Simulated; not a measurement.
input.yaml

```yaml
crystal:
  lattice:
    - [14.0, 0.0, 0.0]
    - [0.0, 14.4, 0.0]
    - [0.0, 0.0, 14.8]
  atoms:
    - { symbol: Hf, position: [0.5, 0.5, 0.5], spin: 0.01 }
  symmetry: { detect: false, time_reversal: true }
hamiltonian:
  xc: pbe
  pseudopotentials:
    kind: paw
    paw:
      Hf: "pseudopotentials/Hf.paw"
basis:
  ecutwfc: 420
  fft_grid_basis: typed
kpoints:
  mp_grid: { grid: [1, 1, 1], shift: [0, 0, 0] }
magnetization:
  spin_polarized: true
scf:
  occupations: { method: fermi_dirac, width: 0.01 }
```

and its output:

```
Engine: dft, aarch64-unknown-linux-gnu
Pseudopotentials: kind: paw
Pseudopotential: Hf, paw, valence charge 26, recommended cutoff 420 eV (normal) 
Functional definition: PBE
  parameter kappa = 0.804
  parameter beta = 0.06672455060314922
  exchange = pbe_x(kappa = kappa, mu = beta*pi^2/3)
  correlation = pbe_c(beta = beta)
Crystal: 1 atoms, lattice volume = 2983.680 Å³
Basis set: ecut = 420 eV, 58327 PW (Γ)
Bands: 18, of which v1, the nominal top of the filled ones, is band 13 counted from 1 (12 counted from 0)
Symmetry: 1 space group operations
k-points: 1
Non-local potential: Hf, projectors of the file, l = 0: 3, l = 1: 2, l = 2: 2, l = 3: 3
PAW form: soft (Blöchl's): semilocal exchange-correlation on the pseudo side does not see the compensation charge
PAW one-centre angular grid: Hf, 590 points (default); XC on 64 Gauss nodes
Initial density: superposition of atomic densities (neutral atoms: chi_scale 0, normalization atom)
Starting moments: Σ|m| = 0.01 μB on 1 of 1 site
Initial wavefunctions: pseudopotential atomic-orbital guess
Functional: x = pbe(κ = 0.804, μ = 0.2195149727645171), c = pbe(β = 0.06672455060314922)
iter 1 solved again at ethr=4.98e-4 eV; its pass at ethr=3.10e-3 eV (dr2=1.29e-1 eV) is discarded
SCF iter   1: F=—  HF=-15714.405727 eV  |F-HF|=—  |Δ(HF+E_count)|=         —  Δρ=3.93e-3 (↑3.90e-3 ↓3.93e-3)  dr2=1.42e-4  dr2_m=4.19e-1  M=2.000 μB ∫|m|=2.000 μB  β_m=0.30  ethr=4.98e-4  ⟨swp⟩=1.0  Hψ=228  notcnv=0
Mixer restart at iter 1: flushing history
eigensolver tolerance schedule: the retry pair's looser diagonalisation over-reported the residual by 911.60 of it (diagonalisation noise at an unbounded share of the residual, at the tolerance the schedule requests for it); recorded, not acted on — ethr = c·dr2/N_el stays at c = 1.0e-1
spin=Collinear: Resta preconditioning applied to the charge; magnetization (m = ρ↑ − ρ↓) channel mixes plain (no charge-response kernel on spin).
SCF iter   2: F=—  HF=-15714.668569 eV  |F-HF|=—  |Δ(HF+E_count)|=         —  Δρ=5.07e-3 (↑5.07e-3 ↓2.75e-3)  dr2=2.07e-1  dr2_m=3.32e-1  M=2.000 μB ∫|m|=2.000 μB  β_m=0.30  ethr=5.45e-7  ⟨swp⟩=5.0  Hψ=116  notcnv=0
Mixer restart at iter 2: flushing history
SCF iter   3: F=—  HF=-15714.797348 eV  |F-HF|=—  |Δ(HF+E_count)|=   1.29e-1  Δρ=4.31e-3 (↑4.31e-3 ↓1.93e-3)  dr2=1.69e-1  dr2_m=2.08e-1  M=2.000 μB ∫|m|=2.001 μB  β_m=0.58  ethr=5.45e-7  ⟨swp⟩=7.0  Hψ=122  notcnv=0  defer=1
SCF iter   4: F=—  HF=-15714.941837 eV  |F-HF|=—  |Δ(HF+E_count)|=   1.44e-1  Δρ=1.05e-3 (↑1.05e-3 ↓1.64e-4)  dr2=1.95e-2  dr2_m=6.17e-3  M=2.000 μB ∫|m|=2.013 μB  β_m=0.56  ethr=5.45e-7  ⟨swp⟩=6.0  Hψ=158  notcnv=0  defer=2
SCF iter   5: F=—  HF=-15714.945899 eV  |F-HF|=—  |Δ(HF+E_count)|=   4.06e-3  Δρ=5.57e-4 (↑5.57e-4 ↓7.27e-5)  dr2=3.92e-3  dr2_m=1.90e-3  M=2.000 μB ∫|m|=2.012 μB  β_m=0.66  ethr=5.45e-7  ⟨swp⟩=4.5  Hψ=94  notcnv=0  defer=2
SCF iter   6: F=—  HF=-15714.948374 eV  |F-HF|=—  |Δ(HF+E_count)|=   2.48e-3  Δρ=2.60e-4 (↑2.60e-4 ↓2.87e-5)  dr2=8.02e-4  dr2_m=4.45e-4  M=2.000 μB ∫|m|=2.012 μB  β_m=0.83  ethr=5.45e-7  ⟨swp⟩=3.0  Hψ=79  notcnv=0  defer=1
SCF iter   7: F=—  HF=-15714.949301 eV  |F-HF|=—  |Δ(HF+E_count)|=   9.27e-4  Δρ=3.71e-5 (↑3.71e-5 ↓7.86e-6)  dr2=2.25e-5  dr2_m=1.07e-5  M=2.000 μB ∫|m|=2.012 μB  β_m=0.78  ethr=5.45e-7  ⟨swp⟩=2.5  Hψ=77  notcnv=0  defer=1
SCF iter   8: F=—  HF=-15714.949313 eV  |F-HF|=—  |Δ(HF+E_count)|=   1.20e-5  Δρ=2.44e-5 (↑2.44e-5 ↓4.46e-6)  dr2=8.53e-6  dr2_m=4.53e-6  M=2.000 μB ∫|m|=2.012 μB  β_m=0.70  ethr=8.65e-8  ⟨swp⟩=2.0  Hψ=62  notcnv=0  defer=1
SCF iter   9: F=—  HF=-15714.949321 eV  |F-HF|=—  |Δ(HF+E_count)|=   8.11e-6  Δρ=1.90e-5 (↑1.90e-5 ↓1.50e-6)  dr2=4.25e-6  dr2_m=2.49e-6  M=2.000 μB ∫|m|=2.012 μB  β_m=0.85  ethr=3.28e-8  ⟨swp⟩=2.0  Hψ=61  notcnv=0  defer=1
SCF iter  10: F=—  HF=-15714.949327 eV  |F-HF|=—  |Δ(HF+E_count)|=   5.85e-6  Δρ=9.80e-6 (↑9.80e-6 ↓1.37e-6)  dr2=1.16e-6  dr2_m=6.96e-7  M=2.000 μB ∫|m|=2.012 μB  β_m=0.93  ethr=1.64e-8  ⟨swp⟩=2.5  Hψ=61  notcnv=0  defer=1
SCF iter  11: F=—  HF=-15714.949331 eV  |F-HF|=—  |Δ(HF+E_count)|=   3.37e-6  Δρ=2.61e-6 (↑2.61e-6 ↓1.65e-6)  dr2=5.43e-8  dr2_m=1.10e-7  M=2.000 μB ∫|m|=2.012 μB  β_m=0.96  ethr=4.46e-9  ⟨swp⟩=2.0  Hψ=62  notcnv=0  defer=1
SCF iter  12: F=—  HF=-15714.949332 eV  |F-HF|=—  |Δ(HF+E_count)|=   1.56e-6  Δρ=1.96e-6 (↑1.96e-6 ↓6.54e-7)  dr2=8.32e-8  dr2_m=3.74e-8  M=2.000 μB ∫|m|=2.012 μB  β_m=0.95  ethr=2.09e-10  ⟨swp⟩=3.0  Hψ=65  notcnv=0  defer=1
SCF iter  13: F=—  HF=-15714.949333 eV  |F-HF|=—  |Δ(HF+E_count)|=   5.55e-7  Δρ=7.95e-7 (↑7.95e-7 ↓4.28e-7)  dr2=6.28e-8  dr2_m=4.11e-9  M=2.000 μB ∫|m|=2.012 μB  β_m=0.73  ethr=2.09e-10  ⟨swp⟩=3.0  Hψ=64  notcnv=0  defer=1
SCF iter  14: F=-15714.949333 eV  HF=-15714.949333 eV  |F-HF|=3.91e-10  |Δ(HF+E_count)|=   3.12e-8  Δρ=1.83e-7 (↑1.83e-7 ↓6.72e-8)  dr2=1.07e-9  dr2_m=2.93e-10  M=2.000 μB ∫|m|=2.012 μB  ethr=2.09e-10  ⟨swp⟩=1.0  Hψ=106  notcnv=0
SCF 1 converged in 14 iterations: F = -15714.949333 eV  dr2 = 1.07e-9
iteration 14: the least curvature of the free energy that was read at this close is 0.002 (0.107 in the run's own bands): near zero (its residual is 0.003), and the free energy falls along no way that was tried (none was if the reading's last walks met no value under 0.05)
SCF converged after 14 iterations
Magnetization: 2.0000 μB (14.0000 up, 12.0000 down)
Absolute magnetization: 2.0253 μB (∫|ρ↑−ρ↓|, with the PAW one-centre terms)
Spin contamination: 0.0038 ħ² per cell (⟨S²⟩ above its minimum at these occupations)
Per-site moments (μB) at R_I (Å): [(1.9999585250509129, 5.775)]
Free energy (F): -15714.949333 eV
Harris-Foulkes:  -15714.949333 eV  (|F-HF|=3.91e-10)
Internal energy: -15714.949333 eV  (E = F + TS)
E sigma→0 (E₀):  -15714.949333 eV
Fermi energy:    -2.845062 eV
--- Per-component energies (eV) ---
  E_band       = -590.397086
  E_kinetic    = 422.649704
  E_local      = -12492.205983  (includes V_loc(G=0)·N_el)
  E_nonlocal   = -1244.650747
  E_hartree    = 5781.665513
  E_xc         = -296.151134
  E_vxc        = -260.310307  (∫ρ·V_xc dr)
  E_paw        = -6927.779406  (= ΣΔE_a)
  E_vpaw       = 1420.789828  (= ΣTr[D̂ρ^β])
  E_aug_tail   = -0.000001  (compensation charges beyond the density's cutoff)
  E_ewald      = -958.477278
  E_smearing   = -0.000000  (= −TS)
  E_closure    = 0.000000  (closes the sum)
  Σ components = -15714.949333   (vs F -15714.949333, Δ=0.00e0)
--- Band table (eV) ---
  k-point 0 ↑: bands = ["-66.8055", "-35.5188", "-35.5187", "-35.5187", "-16.5759", "-16.5651", "-16.5651", "-16.5650", "-16.5461", "-16.5461", "-16.5460", "-5.1227", "-3.1535", "-3.1535", "-2.5326", "-2.5326", "-2.5325", "-1.3109"]
  k-point 0 ↓: bands = ["-66.2466", "-34.7285", "-34.7284", "-34.7283", "-16.5690", "-16.4412", "-16.4411", "-16.4411", "-16.3372", "-16.3372", "-16.3372", "-4.3604", "-2.0173", "-2.0173", "-2.0172", "-1.5159", "-1.5157", "-0.8930"]
```

Command:

```sh
dft run input.yaml --threads 4 --pin off --max-ram 8192MiB --backend cpu --events-out ev --progress --plain --runs-dir out
```

On 4 threads of Arm Neoverse V2 (shared host) this took about 33 s of wall time and 130 s of CPU time, with 1.6 GiB at the peak.
